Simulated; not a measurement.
**Structure optimisation: rhenium, bcc**

The calculation used DFT, LDA (PW92), plane waves (420 eV) with PAW, scalar-relativistic. (PAW data from PBE, frozen cores regenerated.)

k-point mesh 14×14×14, Fermi-Dirac smearing 0.1 eV, no spin polarisation. Cell and atoms relax.

Starting structure:

```
CELL_PARAMETERS angstrom
-1.54368 1.54368 1.54368
1.54368 -1.54368 1.54368
1.54368 1.54368 -1.54368
ATOMIC_POSITIONS crystal
Re 0.00000 0.00000 0.00000
```

Question: The pressure at the start is -6.6 GPa. By how much does the volume change?

Answer: From 14.71 to 14.46 Å³ per atom, -1.7 %. The final cell has a = 3.070 Å.

Question: How much energy does the relaxation gain?

Answer: 5.3 meV per atom.

The run behind this took 2.6 s of wall time on 2 threads of Arm Neoverse V1. The host was shared with other jobs. The program was a development build.
